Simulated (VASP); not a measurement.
Here is a VASP 6.6.1 calculation.

The input POSCAR:

```
AlGaN2
1.0
    1.5677238935      0.9051258119      5.1201613484
   -1.5677238935      0.9051258119      5.1201613484
    0.0000000000     -1.8102516238      5.1201613484
Al Ga N
1 1 2
Direct
    1.0002576467      0.0002576467      0.0002576467
    0.4997971947      0.4997971947      0.4997971947
    0.3723428200      0.3723428200      0.3723428200
    0.8776023386      0.8776023386      0.8776023386
```

Contents of INCAR.step1:

```
SYSTEM = AlGaN2
PREC = Accurate
ENCUT = 520
EDIFF = 1E-5
ISMEAR = 0
SIGMA = 0.01
LREAL = .FALSE.
LASPH = .TRUE.
NELM = 100
ALGO = Normal
ISIF = 2
LWAVE = .TRUE.
NBANDS = 21
GGA = PE
```

INCAR.step2

```
SYSTEM = AlGaN2
PREC = Accurate
ENCUT = 520
EDIFF = 1E-7
ISMEAR = 0
SIGMA = 0.01
LREAL = .FALSE.
LASPH = .TRUE.
NELM = 100
ALGO = Normal
ISIF = 2
LWAVE = .FALSE.
LCHARG = .TRUE.
GGA = PE
LHFCALC = .TRUE.
AEXX = 0.05
PRECFOCK = Normal
HFRCUT = -1
LELF = .TRUE.
LVHAR = .TRUE.
NBANDS = 21
ISTART = 1
```

The input KPOINTS:

```
Automatic mesh
0
G
  4 4 4
  0 0 0
```

Potentials or basis: VASP PAW PBE potentials, release 64 (Al, Ga_d, N).

The run is started by

```bash
$ cat potpaw_PBE.64/Al/POTCAR potpaw_PBE.64/Ga_d/POTCAR potpaw_PBE.64/N/POTCAR > POTCAR
$ cp INCAR.step1 INCAR
$ mpirun -np 1 vasp_std > vasp.out
$ cp INCAR.step2 INCAR
$ mpirun -np 1 vasp_std > vasp.out
```

Predict the pressure.

4.1 GPa.

Predict the band gap on the k mesh.

3.12 eV, direct.

Forces in eV/Å, atoms in the order of the input:
```
Al   0.000  0.000 -0.004
Ga   0.000  0.000  0.011
N    0.000  0.000 -0.084
N    0.000  0.000  0.077
```

Caveat: the k mesh is coarse (spacing up to 0.59 Å⁻¹), so the values aren't converged; the PAW data sets were made with another functional, which shifts forces and pressure a little. A k mesh can miss the band edges.

Run time: the VASP run behind this (4 atoms in its input) needed 22 min (wall time) on one MPI rank of Intel Xeon 6975P-C (Granite Rapids). The host was shared, so the time is rough.
